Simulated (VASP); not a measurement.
Wanted: the native input for a VASP 6.6.1 run.

| Item | Value |
| --- | --- |
| Task | relaxation of the atoms |
| Functional | PBE |
| Potentials or basis | VASP PAW PBE potentials, release 64 (C, O) |
| Cutoff | 520 eV |
| k mesh | 1 × 1 × 1 |
| Occupations | gaussian, width 0.01 eV |
| Spin | no spin polarisation |
| Further INCAR settings | ALGO = Normal; EDIFF = 1e-06; IBRION = 2; EDIFFG = -0.01; NSW = 60 |

The structure of CO lies in POSCAR:

```
CO
1.0
   10.0000000000      0.0000000000      0.0000000000
    0.0000000000     10.0000000000      0.0000000000
    0.0000000000      0.0000000000     10.0000000000
C O
1 1
Direct
    0.5495010000      0.4858640000      0.5275300000
    0.4552940000      0.5173640000      0.4783090000
```

The cell isn't the ideal one: atoms moved at random, drawn with an rms of 0.02 Å.

The input as run:

INCAR

```
SYSTEM = CO
PREC = Accurate
ENCUT = 520
EDIFF = 1E-6
ISMEAR = 0
SIGMA = 0.01
LREAL = .False.
LASPH = .True.
NELM = 80
ALGO = Normal
ISIF = 2
LWAVE = .False.
LCHARG = .False.
GGA = PE
IBRION = 2
NSW = 60
EDIFFG = -0.01
```

KPOINTS

```
Automatic mesh
0
Gamma
  1 1 1
  0 0 0
```

Potentials or basis: VASP PAW PBE potentials, release 64 (C, O).

Command:

```sh
$ cat potpaw_PBE.64/C/POTCAR potpaw_PBE.64/O/POTCAR > POTCAR
$ mpirun -np 1 vasp_gam > vasp.out
```

It gave:

```json
{
  "Energy gained by relaxing": "37.1 meV/atom",
  "Ionic steps": "6",
  "Gap between the frontier levels": "6.91 eV"
}
```

Caveat: the standard files for N, O and F lose accuracy on very short bonds.

Wall time 2.3 min on 1 thread of AMD EPYC 9R45 (Zen 5), on a shared host, peak memory 0.96 GiB.
